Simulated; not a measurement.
Theory: DFT PBE, scalar-relativistic, plane waves, PAW. All cells share a 420 eV cutoff and Γ-centred k meshes spaced at most about 0.3 Å⁻¹ (about 0.25 or finer for metals, 2π included). No spin polarisation.

These are static total energies at zero pressure.

Question: Which of these relaxed structures of Al4NF is the lowest in energy?
1.

Space group P-6m2 (No. 187). a = 6.416 Å, b = 6.416 Å, c = 2.856 Å, α = 90.00°, β = 90.00°, γ = 120.00°
| atom | site | symmetry | x | y | z |
| --- | --- | --- | --- | --- | --- |
| Al | 1c | -6m2 | 0.3333 | 0.6667 | 0.0000 |
| Al | 3k | mm2 | 0.7160 | 0.8580 | 0.5000 |
| N | 1a | -6m2 | 0.0000 | 0.0000 | 0.0000 |
| F | 1e | -6m2 | 0.6667 | 0.3333 | 0.0000 |

2.

Space group P6/mmm (No. 191). a = 4.400 Å, b = 4.400 Å, c = 5.620 Å, α = 90.00°, β = 90.00°, γ = 120.00°
| atom | site | symmetry | x | y | z |
| --- | --- | --- | --- | --- | --- |
| Al | 4h | 3m. | 0.3333 | 0.6667 | 0.7460 |
| N | 1b | 6/mmm | 0.0000 | 0.0000 | 0.5000 |
| F | 1a | 6/mmm | 0.0000 | 0.0000 | 0.0000 |

3.

Space group P4/mmm (No. 123). a = 3.692 Å, b = 3.692 Å, c = 7.894 Å, α = 90.00°, β = 90.00°, γ = 90.00°
| atom | site | symmetry | x | y | z |
| --- | --- | --- | --- | --- | --- |
| Al | 2f | mmm. | 0.5000 | 0.0000 | 0.0000 |
| Al | 2g | 4mm | 0.0000 | 0.0000 | 0.3329 |
| N | 1a | 4/mmm | 0.0000 | 0.0000 | 0.0000 |
| F | 1d | 4/mmm | 0.5000 | 0.5000 | 0.5000 |

Answer: 1. The next of these, cell 3, lies 93 meV/atom higher. All come from invented guesses. The lowest form computed isn't among them: it has space group P-43m (No. 215), 15.1 Å³/atom and lies 0.35 eV/atom below the best shown.

N stands nearly free of neighbours here, and without spin polarisation the energy of such atoms comes out too high. Cells relaxed within their symmetry can be saddle points. Some candidate types were left out of the draw beforehand, so a known form may be missing.
